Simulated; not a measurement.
Computed with an electronic-structure code, DFT PBE, scalar-relativistic, plane waves, PAW. Settings: cutoff 420 eV, Γ-centred meshes spaced at most about 0.3 Å⁻¹, and about 0.25 Å⁻¹ or finer for metals (2π included), Gaussian smearing. No spin polarisation.

All energies are static (0 K, no zero-point motion).

Two relaxed structures of Ta2Al3Sn:

A.

Space group P-62m (No. 189). a = 5.108 Å, b = 5.108 Å, c = 4.813 Å, α = 90.00°, β = 90.00°, γ = 120.00°
| atom | site | symmetry | x | y | z |
| --- | --- | --- | --- | --- | --- |
| Ta | 2d | -6.. | 0.3333 | 0.6667 | 0.5000 |
| Al | 3f | m2m | 0.3752 | 0.0000 | 0.0000 |
| Sn | 1b | -62m | 0.0000 | 0.0000 | 0.5000 |

B.

Space group Cmmm (No. 65). a = 5.606 Å, b = 9.336 Å, c = 4.588 Å, α = 90.00°, β = 90.00°, γ = 90.00°
```json
{"atom": "Ta", "site": "4f", "symmetry": "..2/m", "x": "0.2500", "y": "0.2500", "z": "0.5000"}
{"atom": "Al", "site": "4i", "symmetry": "m2m", "x": "0.5000", "y": "0.3141", "z": "0.0000"}
{"atom": "Al", "site": "2d", "symmetry": "mmm", "x": "0.0000", "y": "0.0000", "z": "0.5000"}
{"atom": "Sn", "site": "2b", "symmetry": "mmm", "x": "0.5000", "y": "0.0000", "z": "0.0000"}
```

Question: Which would you expect to be lower, and how large is the difference?

Answer: A is lower, by 0.36 eV/atom. A has space group P-62m (No. 189), 18.1 Å³/atom and no gap on its mesh; B has space group Cmmm (No. 65), 20.0 Å³/atom and no gap. Counting all near atoms (those within 1.25 times the shortest distance at each site; a plus sign parts nearer from farther groups; a slash parts the counts of unlike sites), A has Ta 12, Al 12, Sn 12 and B has Ta 8, Al 8/11, Sn 2+16. The denser one is the lower, and pressure would at first widen the difference. In A, Ta is surrounded by 6 Al at 2.89 Å, 3 Sn at 2.95 Å and 3 Ta at 2.95 Å; Al is surrounded by 4 Al at 2.78 Å, 4 Ta at 2.89 Å, 2 Sn at 3.08 Å and 2 Al at 3.32 Å; Sn has 6 Ta at 2.95 Å and 6 Al at 3.08 Å. In B, Ta has 6 Al at 2.72–2.75 Å, 2 Ta at 2.80 Å and 4 Sn at 3.56 Å; around Al on a site of symmetry m2m lie 4 Ta at 2.75 Å, 4 Al at 2.88–3.05 Å, 1 Sn at 2.93 Å, 2 Sn at 3.30 Å and 1 Al at 3.47 Å; Sn has 2 Al at 2.93 Å, 4 Al at 3.30 Å and 8 Ta at 3.56 Å; 1 more site not described. Origin: A, invented, then shaken at random and relaxed again; B, invented. Shaken at random and relaxed again, B falls into a cell with space group Amm2 (No. 38), 0.37 eV/atom lower and the lowest form computed, so it is a saddle point or a shallow minimum.

These runs have no spin–orbit coupling, which can matter for Ta. Cells without such a test can be saddle points. Some types were kept out of the candidates beforehand, so the set may lack a known form.
